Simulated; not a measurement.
Theory: DFT PBE, scalar-relativistic, plane waves, PAW. Settings: cutoff 420 eV, Γ-centred meshes spaced at most about 0.3 Å⁻¹, and about 0.25 Å⁻¹ or finer for metals (2π included), Gaussian smearing. No spin polarisation in the final relaxations.

All energies are static (0 K, no zero-point motion).

Two forms of AlIn2Sb3 were relaxed alike.

A.

```xyz
6
Lattice="4.5917 0.0000 0.0000 -2.2958 3.9765 0.0000 0.0000 0.0000 11.2654" Properties=species:S:1:pos:R:3 pbc="T T T"
Al    2.2958    1.3255    3.7593
In    0.0000    0.0000    0.0515
In    0.0000    2.6510    7.4439
Sb    0.0000    0.0000    8.4582
Sb    0.0000    2.6510    4.5682
Sb    2.2958    1.3255    1.0661
```

B.

```xyz
6
Lattice="5.9023 0.0000 0.0000 0.0000 9.2034 0.0000 0.0000 0.0000 3.0831" Properties=species:S:1:pos:R:3 pbc="T T T"
Al    0.0000    4.6017    1.3334
In    0.0000    7.2246    2.8432
In    0.0000    1.9788    2.8432
Sb    2.9512    7.6890    0.3177
Sb    2.9512    4.6017    0.8233
Sb    2.9512    1.5145    0.3177
```

**Question.** Which would you expect to be lower, and how large is the difference?

**Answer.** A is lower, by 220 meV/atom. A has Al and In ordered on zinc blende sites, space group P3m1 (No. 156), 34.3 Å³/atom and no gap on its mesh; B has space group Pmm2 (No. 25), 27.9 Å³/atom and no gap. Counting Sb atoms around Al and In (those within 1.25 times the shortest such distance or 1.15 times the sum of covalent radii), A has Al 4, In 4 and B has Al 2, In 2. B holds Sb–Sb nets (shortest 3.03 Å); in A the shortest Sb–Sb distance is 4.39 Å. The lower one is the more open, so pressure narrows the difference. In A, around Al lie 4 Sb at 2.69–2.77 Å; around In on its first site lie 4 Sb at 2.84–2.86 Å; Sb on its first site is surrounded by 4 In at 2.84–2.86 Å; 3 more sites not described. In B, Al is surrounded by 2 Sb at 2.99 Å, 4 In at 3.03–3.06 Å and 2 Al at 3.08 Å; around In lie 2 Al at 3.03–3.06 Å, 2 Sb at 3.04 Å and 2 In at 3.08 Å; Sb on a site of symmetry m has 4 Sb at 3.03–3.13 Å and 2 In at 3.04 Å; 1 more site not described. Both come from invented guesses.

Spin–orbit coupling, which can matter for Sb, is left out. The zero gap of P3m1 may come from the functional, which often closes small gaps. Cells relaxed within their symmetry can be saddle points.

The preference for A, by 220 meV/atom, follows from its bonding. Each atom has only unlike neighbours in a tetrahedral sp³ network, and the III–V electron count fills the bonding states while leaving the antibonding ones empty. B packs the atoms more tightly but gives up much of this heteropolar bonding for Sb–Sb and metal–metal contacts. Its Al–Sb and In–Sb distances are longer than in A, and even the shortest Sb–Sb contact, 3.03 Å, is long for a single bond, which suggests weak, delocalised bonding within the nets. The energy difference therefore reflects both the change in packing and the loss of alternation between metal and Sb, not density alone.

Within A, the Al–Sb bonds remain shorter than the In–Sb bonds described, so the common framework accommodates the size mismatch by local distortion, probably at some cost in strain. Whether A would hold against separation into AlSb and InSb does not follow from its advantage over B.

Cost: of two of the runs behind this (PBE cell relaxation; inputs of 6 atoms), the shorter took 5.5 min of wall time and the longer 8.9 min, on one thread of Intel Xeon Platinum 8259CL (Skylake/Cascade Lake). Launch command: `dft run input.yaml --threads 1 --pin off --max-ram 2560MiB --backend cpu --events-out ev --progress --plain --runs-dir out`. The hosts were shared, and the program was a development build.
